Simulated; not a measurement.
The elements of this relaxed trial crystal are hidden behind letters.

```
lattice vectors (Å)
   3.6117    0.0000    0.0000
  -1.8058    3.1278    0.0000
   0.0000    0.0000    5.5084
fractional positions
X 0.3333 0.6667 0.2500
X 0.6667 0.3333 0.7500
Z 0.3333 0.6667 0.7500
Z 0.6667 0.3333 0.2500
Z 0.0000 0.0000 0.0000
Z 0.0000 0.0000 0.5000
```

The calculation used an electronic-structure code, DFT PBE, scalar-relativistic, plane waves, PAW, and for the lanthanide a 4f-in-core norm-conserving potential. The final run on the 6-atom cell used 690 eV, a Γ-centred 12×12×8 mesh, 0.10 eV smearing and no spin polarisation.

```
Space group                                : P6_3/mmc (No. 194)
Conventional cell                          : a = 3.612 Å, c = 5.508 Å
Volume per atom                            : 10.37 Å³
Density                                    : 9.12 g/cm³
Formation energy                           : −0.38 eV/atom
Gap on the 12×12×8 mesh of the 6-atom cell : 0 eV (a metal)
```

Energies are uncorrected and count from the elements' standard states at the same level.

Problem. X is a lanthanide and Z is an s-block element of period 1. Which elements are they?

Solution. X = Tm, Z = H, so the formula is TmH2. Density times volume gives a mean mass of 9.12 × 10.37/1.6605 = 57.0 u per atom, and this set has 57.0 u. Among the elements that the hints allow, noble gases aside, only these give it. Around Tm lie 3 H at 2.09 Å and 6 H at 2.50 Å; around H on a site of symmetry -6m2 lie 3 Tm at 2.09 Å and 6 H at 2.50 Å; around H on a site of symmetry -3m lie 6 H at 2.50 Å, 6 Tm at 2.50 Å and 2 H at 2.75 Å.

Symmetry constrained the relaxation, so the result can be a saddle point. Another cell of TmH2 relaxed alike, in Fm-3m, lies 0.31 eV/atom lower, so this cell isn't the stable form at this level.

The lanthanide is trivalent by construction, without f bands, f moments or other valences. The reference runs of the other elements, and any phases without the lanthanide, used 420 eV, which shifts energies against them by under 10 meV/atom. The lanthanide's reference is the lowest of its hcp, dhcp and fcc cells.

Wall-clock times, where recorded: PBE single point (6 atoms), 4 s; PBE cell relaxation (3 runs, 3 to 6 atoms), 26 to 51 s each. They ran on one thread of Arm Neoverse V1. Launch command: `dft run input.yaml --threads 1 --pin off --max-ram 2560MiB --backend cpu --events-out ev --progress --plain --runs-dir out`. Each time covers all that its run computed. The hosts were shared, so the times are rough. The program was a development build.
